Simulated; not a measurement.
An input:

```yaml
crystal:
  lattice:
    - [-1.6301608588, 1.6301608588, 1.6301608588]
    - [1.6301608588, -1.6301608588, 1.6301608588]
    - [1.6301608588, 1.6301608588, -1.6301608588]
  atoms:
    - { symbol: Ge, position: [0.0, 0.0, 0.0] }
hamiltonian:
  xc: revpbe
  pseudopotentials:
    kind: paw
    paw:
      Ge: "pseudopotentials/Ge.paw"
basis:
  ecutwfc: 420
  fft_grid_basis: typed
kpoints:
  mp_grid: { grid: [15, 15, 15], shift: [0, 0, 0] }
magnetization:
  spin_polarized: false
scf:
  occupations: { method: fermi_dirac, width: 0.1 }
  lower_state_search: "off"
output:
  stress: true
```

Output

```
Engine: dft, aarch64-unknown-linux-gnu
Pseudopotentials: kind: paw
Pseudopotential: Ge, paw, valence charge 14, recommended cutoff 420 eV (normal) 
Functional definition: revPBE
  parameter kappa = 1.245
  parameter beta = 0.06672455060314922
  exchange = pbe_x(kappa = kappa, mu = beta*pi^2/3)
  correlation = pbe_c(beta = beta)
Crystal: 1 atoms, lattice volume = 17.328 Å³
Basis set: ecut = 420 eV, 321 PW (Γ)
Bands: 11, of which v1, the nominal top of the filled ones, is band 7 counted from 1 (6 counted from 0)
Symmetry: 48 space group operations
Space group: Im-3m (ITA 229), of the structure as read, at distance tolerance 2.6e-5 Å
k-points: 120 of 3375
Non-local potential: Ge, projectors of the file, l = 0: 2, l = 1: 2, l = 2: 3, l = 3: 1
PAW form: soft (Blöchl's): semilocal exchange-correlation on the pseudo side does not see the compensation charge
PAW frozen core: Ge, regenerated for the run's functional, and the local potential with it (the file was generated under x = pbe(κ = 0.804, μ = 0.2195149727645171), c = pbe(β = 0.06672455060314922))
PAW one-centre angular grid: Ge, 590 points (default); XC on 64 Gauss nodes
Initial density: superposition of atomic densities (neutral atoms: chi_scale 0, normalization atom), corrected by the library's trained network
Initial wavefunctions: pseudopotential atomic-orbital guess
Functional: x = revpbe(κ = 1.245, μ = 0.2195149727645171), c = pbe(β = 0.06672455060314922)
SCF iter   1: F=—  HF=-4298.658423 eV  |F-HF|=—  |Δ(HF+E_count)|=         —  Δρ=3.03e-3  dr2=5.53e-4  ethr=1.77e-3  ⟨swp⟩=5.0  Hψ=7077  notcnv=0
SCF iter   2: F=—  HF=-4298.658191 eV  |F-HF|=—  |Δ(HF+E_count)|=   2.32e-4  Δρ=1.14e-3  dr2=1.43e-4  ethr=3.95e-6  ⟨swp⟩=2.0  Hψ=2998  notcnv=0
SCF iter   3: F=—  HF=-4298.658175 eV  |F-HF|=—  |Δ(HF+E_count)|=   1.59e-5  Δρ=5.43e-4  dr2=1.71e-5  ethr=1.02e-6  ⟨swp⟩=2.7  Hψ=2206  notcnv=0
SCF iter   4: F=—  HF=-4298.658177 eV  |F-HF|=—  |Δ(HF+E_count)|=   1.74e-6  Δρ=5.83e-5  dr2=2.32e-7  ethr=1.22e-7  ⟨swp⟩=2.0  Hψ=2143  notcnv=0
iter 5 did not close the SCF: its close was put off for the readings that it lacked (scf_convergence_deferred on its scf_iter line)
SCF iter   5: F=-4298.658177 eV  HF=-4298.658177 eV  |F-HF|=6.54e-8  |Δ(HF+E_count)|=   3.94e-8  Δρ=1.33e-5  dr2=1.65e-8  ethr=1.66e-9  ⟨swp⟩=2.0  Hψ=2143  notcnv=0
SCF iter   6: F=-4298.658177 eV  HF=-4298.658177 eV  |F-HF|=4.29e-9  |Δ(HF+E_count)|=   2.75e-8  Δρ=3.32e-6  dr2=1.06e-9  ethr=1.18e-10  ⟨swp⟩=1.0  Hψ=3943  notcnv=0
SCF 1 converged in 6 iterations: F = -4298.658177 eV  dr2 = 1.06e-9
SCF converged after 6 iterations
Free energy (F): -4298.658177 eV
Harris-Foulkes:  -4298.658177 eV  (|F-HF|=4.29e-9)
Internal energy: -4298.643517 eV  (E = F + TS)
E sigma→0 (E₀):  -4298.650847 eV
Entropy (-TS):   -0.014661 eV (-14.661 meV/atom)
Fermi energy:    12.500522 eV
--- Per-component energies (eV) ---
  E_band       = -94.549200
  E_kinetic    = 111.254878
  E_local      = -2056.296191  (includes V_loc(G=0)·N_el)
  E_nonlocal   = 415.320058
  E_hartree    = 903.032952
  E_xc         = -76.188375
  E_vxc        = -65.186777  (∫ρ·V_xc dr)
  E_paw        = -2020.466924  (= ΣΔE_a)
  E_vpaw       = -305.709332  (= ΣTr[D̂ρ^β])
  E_aug_tail   = 0.000281  (compensation charges beyond the density's cutoff)
  E_ewald      = -1575.169646
  E_core_change = -0.130548  (= ΣΔE_core)
  E_smearing   = -0.014661  (= −TS)
  E_closure    = -0.000000  (closes the sum)
  Σ components = -4298.658177   (vs F -4298.658177, Δ=0.00e0)
--- Stress (GPa, compression-positive) ---
        9.541762      -0.000000      -0.000000
        0.000000       9.541762      -0.000000
       -0.000000       0.000000       9.541762
  P = ⅓ Tr σ = 9.5418 GPa (95.418 kbar)
```

Time and hardware: the revPBE equation of state behind this took 0.61 s on 2 threads (processor not recorded). The program was a development build.
